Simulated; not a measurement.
**Equation of state of tungsten, hcp**

Computed with an electronic-structure code, DFT, PBE, plane waves (420 eV) with PAW, scalar-relativistic.

The cell is scaled uniformly from the relaxed one, with fractional coordinates and shape fixed. Energies are extrapolated to zero smearing, pressures are those at the given smearing. Magnetic state: spin not included.

```
V (Å³/atom)  E − E₀ (meV/atom)  P (GPa)
     14.546              255.0    46.21
     15.207              104.8    27.59
     15.868               24.1    12.40
     16.529                0.0     0.00
     17.190               22.1   -10.13
     17.851               82.1   -18.39
     18.513              172.9   -25.09
```

Q: Fit a third-order Birch-Murnaghan equation.

A: V₀ = 16.52 Å³/atom, B₀ = 280 GPa, B₀′ = 4.0.

Run times: 7 timed runs behind this (PBE equation of state) needed 3.4 to 7.2 s of wall time each (median 4.8 s), on one thread of Intel Xeon Platinum 8259CL (Skylake/Cascade Lake). Shared hosts; development build.
